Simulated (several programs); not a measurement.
## What each method gives for CaI₂ (1T monolayer)

A free-standing 1T monolayer of CaI₂, relaxed with r2SCAN in the unnamed code, was computed with several methods. The sheet's in-plane cell has a = 4.518 Å, b = 4.518 Å (γ = 120.0°), and its outermost atoms lie 3.52 Å apart along the normal. Ca has 6 I at 3.15 Å; I has 3 Ca at 3.15 Å. (Calculated; spin-unpolarised; the phase may be known or hypothetical.)

```xyz
3
Lattice="4.5178 0.0000 0.0000 -2.2589 3.9125 0.0000 0.0000 0.0000 31.2102" Properties=species:S:1:pos:R:3 pbc="T T F"
Ca    0.0000    0.0000    9.0000
I     0.0000    2.6084   10.7619
I     2.2589    1.3042    7.2381
```
Two periodic directions, a and b.

Gaps and times are for a single point on this cell. Times are rough, from shared hosts (AMD EPYC 7R13 Processor; Arm Neoverse V2; NVIDIA H100 80GB HBM3), and each method has its own mesh and cell size. PM6 (MOPAC), PM7 (MOPAC), GFN1-xTB (tblite), GFN2-xTB (tblite) treat a cluster of cells at its zone centre, which samples few k points: where these miss a band edge, the gap comes out too large for that reason alone. Gaps from k meshes are read at a limited set of points (mesh, symmetry points, PBE's band edges), so each method's own least gap may be somewhat smaller. xTB and the PM methods were fitted mostly to molecules, and can miss a solid's gap by electronvolts. Minimal bases can be far off for gaps. Times of the plane-wave ladder aren't listed, since it ran on unlike processors and cards. d marks a direct gap, i an indirect one (no mark: not told apart).

| method | kind | gap (eV) | atoms computed | processor time |
| --- | --- | --- | --- | --- |
| PM7 (MOPAC) | semi-empirical | 8.79 | cluster | – |
| GFN1-xTB (tblite) | tight binding | 3.95 | cluster | – |
| PM6 (MOPAC) | semi-empirical | 7.70 | cluster | – |
| GFN2-xTB (tblite) | tight binding | 6.21 | cluster | – |
| light PBE (260 eV and a coarse mesh) | light plane-wave | 3.93 i | 3 | 2.6 s |
| PBE/single zeta (GPAW) | small basis | 4.22 i | 3 | – |
| LDA | semilocal | 3.74 i | 3 | – |
| PBE | semilocal | 3.90 i | 3 | – |
| PBE+SOC | semilocal | 3.56 i | 3 | – |
| r2SCAN | semilocal | 4.41 i | 3 | – |
| PBE0 | hybrid | 5.77 i | 3 | – |
| HSE06 | hybrid | 5.05 i | 3 | – |
| Hartree-Fock | exact exchange | 10.43 d | 3 | – |
| r2SCAN0 | hybrid | 6.08 i | 3 | – |
| HSE06+SOC | hybrid | 4.68 i | 3 | – |

Against HSE06 (5.05 eV) and with closed or daggered gaps left aside, the nearest gap at the points sampled is that of HSE06+SOC (-0.37 eV) and the farthest that of Hartree-Fock (+5.38 eV). HSE06 is only a yardstick of convenience: for gaps this wide it usually falls short of measured ones, so a larger value can be the better one.

Runs without a result: GLLB-SC (GPAW) (single point).

Only the rows marked +SOC include spin-orbit coupling.
